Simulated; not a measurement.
# Vibrations of species on C(111)

Aim: bond lengths and vibrational modes of species bound on C(111).

Method: DFT PBE, scalar-relativistic, plane waves, PAW; PAW set soft_1.

## 1. The bulk crystal behind the slab

It takes space group Fd-3m (No. 227, cubic). Conventional cell: a = 3.570 Å, b = 3.570 Å, c = 3.570 Å, α = 90.00°, β = 90.00°, γ = 90.00°. Nearest to C lie 4 C at 1.55 Å.

## 2. Relaxation of the host

The host crystal is relaxed at the same level, and its volume sets the scale of the cells that follow.

The input, input.yaml:

```yaml
crystal:
  lattice:
    - [0.0, 1.785, 1.785]
    - [1.785, 0.0, 1.785]
    - [1.785, 1.785, 0.0]
  atoms:
    - { symbol: C, position: [0.0, 0.0, 0.0] }
    - { symbol: C, position: [0.25, 0.25, 0.25] }
kpoints:
  mp_grid: { grid: [14, 14, 14] }
hamiltonian:
  xc: pbe
  pseudopotentials: { kind: paw, paw: { folder: soft_1 } }
scf:
  occupations: { method: gaussian, width: 0.02 }
output:
  forces: true
  stress: true
  eigenvalues: true
relax:
  adjacent_minimum: "off"
  f_tol: 0.002
  max_steps: 60
  cell: { stress_tol: 0.02 }
```

The run is started by

```sh
$ dft run input.yaml --threads 8 --pin off --max-ram 20480MiB --backend cpu --events-out ev --progress --plain --runs-dir out
```

Numbers of over 12 decimals in the logs are rounded to 6 here.

What it wrote:

```text
The last accepted step is kept in <dir> (removed where the run ends without a failure and the disk answers)
Engine: dft, x86_64-unknown-linux-gnu
Pseudopotentials: kind: paw
Pseudopotential: C, paw, valence charge 4, recommended cutoff 420 eV (normal), soft_1/C.paw
Functional definition: PBE
  parameter kappa = 0.804
  parameter beta = 0.066725
  exchange = pbe_x(kappa = kappa, mu = beta*pi^2/3)
[...]
--- Relaxed structure (3 steps of the walk, 3 accepted, 1 SCFs on fresh bases) ---
  F+E_penalty+E_count = -501.61476185 eV   max|allowed force component| = 2.035e-16 eV/Å   (the final SCF, on the basis selected at the relaxed cell)
  cell:  # Å, volume = 11.3901 Å³
    - [0, 1.785801, 1.785801]
    - [1.785801, 0.0, 1.785801]
    - [1.785801, 1.785801, 0]
  atoms:
    - { symbol: C, position: [0, 0, 0] }
    - { symbol: C, position: [0.25, 0.25, 0.25] }
[key lines of the parts left out:]
SCF converged after 7 iterations
Free energy (F): -501.614762 eV
Fermi energy:    15.337452 eV
P = ⅓ Tr σ = 0.0098 GPa (0.098 kbar)
```

Elapsed: 1.8 s, on 8 threads of Intel Xeon at 2.70GHz, shared host; peak memory 0.3 GiB.

Little changed from the start: no atom moved by 0.005 Å and no cell edge by 0.1 %.

This step gave:

```yaml
pressure: 0.009776 GPa
gap_on_the_k_mesh: 4.128 eV
volume_per_atom: 5.695 Å³
```

The forces vanish by symmetry.

## 3. Relaxation in the fixed cell: H

The slab carries H. Its plane takes the lattice constant of the bulk relaxed at this level. The lowest layers and the H atoms that close the back face are held, and the other atoms relax. The program lengthens the typed cell of 25.9 Å along the normal to 45.6 Å, as its cut-off of the electrostatics needs, and moves no atom.

System of this step: H on C(111). The cell holds 12 atoms: 10 C and 2 H. Its edges and angles: a = 2.526 Å, b = 2.526 Å, c = 45.649 Å, α = 90.0°, β = 90.0°, γ = 120.0°. It derives from C. Vacuum lies along c.

The input, input.yaml:

```yaml
crystal:
  lattice:
    - [2.5255025783, 0.0, 0.0]
    - [-1.2627562914, 2.1871508422, 0.0]
    - [0.0, 0.0, 25.9314791432]
  atoms:
    - { symbol: C, position: [0.0, 0.0, 0.331792] }
    - { symbol: C, position: [0.333333, 0.666667, 0.351672] }
    - { symbol: C, position: [0.333333, 0.666667, 0.411312] }
    - { symbol: C, position: [0.666667, 0.333333, 0.431192] }
    - { symbol: C, position: [0.666667, 0.333333, 0.490832] }
    - { symbol: C, position: [0.0, 0.0, 0.510712] }
    - { symbol: C, position: [0.0, 0.0, 0.570351] }
    - { symbol: C, position: [0.333333, 0.666667, 0.590231] }
    - { symbol: C, position: [0.333333, 0.666667, 0.649871] }
    - { symbol: C, position: [0.666667, 0.333333, 0.669751] }
    - { symbol: H, position: [0.0, 0.0, 0.289354] }
    - { symbol: H, position: [0.666667, 0.333333, 0.710646] }
  periodic: [true, true, false]
kpoints:
  mp_grid: { grid: [10, 10, 1] }
hamiltonian:
  xc: pbe
  pseudopotentials: { kind: paw, paw: { folder: soft_1 } }
scf:
  occupations: { method: gaussian, width: 0.03 }
output:
  forces: true
  eigenvalues: true
relax:
  adjacent_minimum: "off"
  f_tol: 0.003
  max_steps: 120
  constraints: [{ sites: [0, 1, 10] }]
```

What it wrote:

```text
Warning: crystal.periodic: the lattice vector that does not repeat stood 0.000° off the slab's normal, 25.931 Å along it as the deck builds it. The run solves the slab on a vector along the normal, 45.649 Å long, with every atom where it was (on the deck's vector they left 15.01 Å outside them, and the widest stretch free of ions among them is 1.55 Å). A fractional position that the run reports is one of the run's ce [...]
Warning: the atoms were moved onto the symmetric positions of the space group found under crystal.symmetry.tolerance 1.0e-5 (fractional; no operation is sought that the atoms, as they stand in a round, miss by more than twice it, and no atom is moved by as much as it), and the run uses the moved positions. Before a round's move an operation carried an atom to 2.53e-6 Å from where it should land, the largest such dist [...]
[...]
crystal.periodic: the lattice vector that does not repeat stood 0.000° off the slab's normal, 25.931 Å along it as the deck builds it. The run solves the slab on a vector along the normal, 45.649 Å long, with every atom where it was (on the deck's vector they left 15.01 Å outside them, and the widest stretch free of ions among them is 1.55 Å). A fractional position that the run reports is one of the run's cell, which [...]
[...]
Crystal: 12 atoms, lattice volume = 252.152 Å³
Basis set: ecut = 420 eV, 4983 PW (Γ), exchange–correlation on 36×36×640 points (8 copies of the dense FFT grid, shifted against one another)
Bands: 33, of which v1, the nominal top of the filled ones, is band 21 counted from 1 (20 counted from 0)
Symmetry: 6 space group operations
[...]
k-points: 14 of 100 (time reversal used)
[...]
SCF iter   1: F=—  HF=-2544.525900 eV  |F-HF|=—  |Δ(HF+E_count)|=         —  Δρ=7.29e-2  dr2=1.15e1  ethr=3.10e-3  ⟨swp⟩=12.2  Hψ=3859  notcnv=0  defer=10
[...]
SCF iter  10: F=-2540.430700 eV  HF=-2540.430700 eV  |F-HF|=8.32e-9  |Δ(HF+E_count)|=   5.40e-7  Δρ=5.33e-6  dr2=5.91e-8  ethr=5.36e-10  ⟨swp⟩=41.9  Hψ=6063  notcnv=0
SCF 1 converged in 10 iterations: F = -2540.430700 eV  dr2 = 5.91e-8
[...]
relax step   1: F+E_penalty+E_count = -2540.43069952 eV  Δ(F+E_penalty+E_count) = +0.000e0 eV  max|allowed force component| = 2.326e0 eV/Å  Δτ_max = 0.0000 Å  (10 SCF iters, dr2 threshold 2.25e-7 eV, accepted)
[...]
SCF iter   4: F=-2540.471586 eV  HF=-2540.471604 eV  |F-HF|=1.78e-5  |Δ(HF+E_count)|=   2.76e-5  Δρ=5.95e-5  dr2=2.31e-5  ethr=2.38e-7  ⟨swp⟩=22.6  Hψ=4044  notcnv=0
SCF 2 converged in 4 iterations: F = -2540.471586 eV  dr2 = 2.31e-5
[...]
relax step   2: F+E_penalty+E_count = -2540.47158622 eV  Δ(F+E_penalty+E_count) = -4.089e-2 eV  max|allowed force component| = 6.524e-1 eV/Å  Δτ_max = 0.0232 Å  (4 SCF iters, dr2 threshold 1.00e-4 eV, accepted)
SCF iter   1: F=—  HF=-2540.477944 eV  |F-HF|=—  |Δ(HF+E_count)|=         —  Δρ=1.36e-3  dr2=3.28e-3  ethr=9.95e-5  ⟨swp⟩=3.4  Hψ=1039  notcnv=0  defer=94
[...]
SCF iter   4: F=-2540.477140 eV  HF=-2540.477152 eV  |F-HF|=1.14e-5  |Δ(HF+E_count)|=   9.41e-7  Δρ=4.09e-5  dr2=1.36e-5  ethr=6.33e-8  ⟨swp⟩=21.4  Hψ=3600  notcnv=0
SCF 3 converged in 4 iterations: F = -2540.477140 eV  dr2 = 1.36e-5
[...]
relax step   3: F+E_penalty+E_count = -2540.47714024 eV  Δ(F+E_penalty+E_count) = -5.554e-3 eV  max|allowed force component| = 7.513e-2 eV/Å  Δτ_max = 0.0184 Å  (4 SCF iters, dr2 threshold 2.66e-5 eV, accepted)
[...]
relax step   4: F+E_penalty+E_count = -2540.47725131 eV  Δ(F+E_penalty+E_count) = -1.111e-4 eV  max|allowed force component| = 1.385e-2 eV/Å  Δτ_max = 0.0019 Å  (7 SCF iters, dr2 threshold 3.53e-7 eV, accepted)
SCF iter   1: F=—  HF=-2540.477277 eV  |F-HF|=—  |Δ(HF+E_count)|=         —  Δρ=3.45e-5  dr2=1.64e-6  ethr=1.14e-7  ⟨swp⟩=2.3  Hψ=995  notcnv=0
[...]
SCF iter   6: F=-2540.477254 eV  HF=-2540.477254 eV  |F-HF|=5.68e-11  |Δ(HF+E_count)|=  9.55e-12  Δρ=1.34e-7  dr2=8.70e-11  ethr=1.32e-12  ⟨swp⟩=3.9  Hψ=1652  notcnv=0
SCF 5 converged in 6 iterations: F = -2540.477254 eV  dr2 = 8.70e-11
relax step   5: F+E_penalty+E_count = -2540.47725379 eV  Δ(F+E_penalty+E_count) = -2.477e-6 eV  max|allowed force component| = 2.264e-4 eV/Å  Δτ_max = 0.0004 Å  (6 SCF iters, accepted)
SCF converged after 6 iterations
Free energy (F): -2540.477254 eV
[...]
Internal energy: -2540.477254 eV  (E = F + TS)
E sigma→0 (E₀):  -2540.477254 eV
Fermi energy:    -2.182522 eV
[...]
--- Forces (eV/Å), atoms counted from 1 ---
  atom   1  C      0.00000000     0.00000000     1.05890010
  atom   2  C     -0.00000000     0.00000000    -0.88709033
  atom   3  C      0.00000000     0.00000000    -0.00003033
  atom   4  C      0.00000000     0.00000000     0.00000416
  atom   5  C      0.00000000     0.00000000     0.00017157
  atom   6  C      0.00000000     0.00000000    -0.00022643
  atom   7  C     -0.00000000     0.00000000     0.00005128
  atom   8  C      0.00000000     0.00000000     0.00012059
  atom   9  C      0.00000000     0.00000000     0.00008767
  atom  10  C      0.00000000     0.00000000     0.00005603
  atom  11  H      0.00000000     0.00000000    -0.17204490
  atom  12  H     -0.00000000     0.00000000    -0.00000780
  max |Σ_I F_I| component: 8.39e-6 eV/Å
--- Band table (eV; the first three rows and the last of 14) ---
  k-point 0: bands = [... 17 lower, -4.1294, -4.1294, -3.5174, -3.5174, -0.8478 (-0.8480°), -0.7351 (-0.7354°), 0.2935, 0.3608, ... 8 higher]
  k-point 1: bands = [... 17 lower, -4.6330, -4.5083, -4.3624, -3.8656, -0.5971 (-0.5972°), -0.5283 (-0.5284°), 0.5928, 0.6564, ... 8 higher]
  k-point 2: bands = [... 17 lower, -6.2433, -5.3853, -4.9045, -4.6947, 0.0941 (0.0941°), 0.1350 (0.1350°), 1.4772, 1.5394, ... 8 higher]
  k-point 13: bands = [... 17 lower, -8.4763, -8.4204, -8.3523, -7.6416, 3.0019, 3.4009, 3.7810, 4.0930, ... 8 higher]
  ° read free of the cell's end (the report's vacuum.weakly_bound_levels)
--- Relaxed structure (5 steps of the walk, 5 accepted, 0 SCFs on fresh bases) ---
  F+E_penalty+E_count = -2540.47725379 eV   max|allowed force component| = 2.264e-4 eV/Å
  cell:  # Å, volume = 252.1518 Å³
    - [2.525503, 2.8880503840135038e-6, 0.0]
    - [-1.262754, 2.187149, 0.0]
    - [0.0, 0.0, 45.649449]
  atoms:
    - { symbol: C, position: [0.0, 0.0, 0.188477] }
    - { symbol: C, position: [0.333333, 0.666667, 0.199770] }
    - { symbol: C, position: [0.333333, 0.666667, 0.233631] }
    - { symbol: C, position: [0.666667, 0.333333, 0.244913] }
    - { symbol: C, position: [0.666667, 0.333333, 0.278795] }
    - { symbol: C, position: [0, 0, 0.290082] }
    - { symbol: C, position: [0, 0, 0.323970] }
    - { symbol: C, position: [0.333333, 0.666667, 0.335240] }
    - { symbol: C, position: [0.333333, 0.666667, 0.369268] }
    - { symbol: C, position: [0.666667, 0.333333, 0.379951] }
    - { symbol: H, position: [0.0, 0.0, 0.164370] }
    - { symbol: H, position: [0.666667, 0.333333, 0.404251] }
```

The job ended after 18 s (8 threads; peak memory 0.73 GiB).

The steps of the relaxation:

```tsv
step	energy less that of the first step (eV)	largest force component (eV/Å)
1	0.0000	2.3255
2	-0.0409	0.6524
3	-0.0464	0.0751
4	-0.0466	0.0138
5	-0.0466	0.0002
```

Forces are held to the 6 operations that the run works with; a distortion that breaks them can't arise in this run.

The atoms that moved most (Å):

```tsv
atom	dx	dy	dz	length
H12	0.000	0.000	0.026	0.026
C10	0.000	0.000	-0.023	0.023
```

The largest force component left on a free atom is 0.23 meV/Å.

[end of part 1 of 3]

[Logs are printed without paths, hosts, clocks, repeated set-up lines and the standing remarks that a program may print on its own settings, such as how far it seeks lower states.]

[Hosts, paths, dates, database ids (printed as entryN), source tags and the programs' standing remarks are cut or masked in the printed files.]
